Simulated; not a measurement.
The elements of this relaxed trial crystal are hidden behind letters.

```
lattice vectors (Å)
   2.9256   -4.2130    0.0000
   2.9256    4.2130    0.0000
   0.0000    0.0000    3.0688
fractional positions
X 0.5000 0.5000 0.0000
Z 0.1078 0.8922 0.0000
Z 0.8922 0.1078 0.0000
Z 0.0000 0.0000 0.5000
Q 0.0000 0.5000 0.5000
Q 0.5000 0.0000 0.5000
```

All numbers below come from DFT PBE, scalar-relativistic, plane waves, PAW. Settings of the last relaxation (6-atom cell): 420 eV, 6×6×10 k points, Gaussian smearing of 0.10 eV, no spin polarisation.

* Space group: Cmmm (No. 65)
* Conventional cell: a = 5.851 Å, b = 8.426 Å, c = 3.069 Å
* Volume per atom: 12.61 Å³
* Density: 7.31 g/cm³
* Energy over the elements: −0.11 eV/atom
* Gap on the 6×6×10 mesh of the 6-atom cell: 0 eV (a metal)

Energies are uncorrected and count from the elements' standard states at the same level.

Question: X is an s-block element of period 5, Z is a p-block element of period 2 and Q is a d-block element of period 5. Which elements are they?

Answer: X = Sr, Z = B, Q = Pd, so the formula is SrB3Pd2. Density times volume gives a mean mass of 7.31 × 12.61/1.6605 = 55.5 u per atom, and this set has 55.5 u. Sr is surrounded by 8 Pd at 2.99 Å, 4 B at 3.06 Å, 2 Sr at 3.07 Å and 6 B at 3.30 Å; B on a site of symmetry m2m has 3 B at 1.78–1.82 Å, 4 Pd at 2.44 Å, 2 Sr at 3.06 Å, 2 B at 3.07 Å and 1 Sr at 3.30 Å; Pd has 6 B at 2.44–2.56 Å, 4 Pd at 2.93–3.07 Å and 4 Sr at 2.99 Å; 1 more site not described. Other sets within the hints have nearly the same mass, so mass alone doesn't settle it; this one was computed.

A later test with randomly moved atoms came back to the same energy, though modes that don't fit the test's cell weren't probed.

Wall times with 6 atoms in the input, where recorded: PBE single point, 13 s; PBE cell relaxation (2 runs), 27 to 57 s each. They ran on one thread of Arm Neoverse V2. Launch command: `dft run input.yaml --threads 1 --pin off --max-ram 2560MiB --backend cpu --events-out ev --progress --plain --runs-dir out`. Each time covers all that its run computed. The hosts were shared, and the program was a development build.
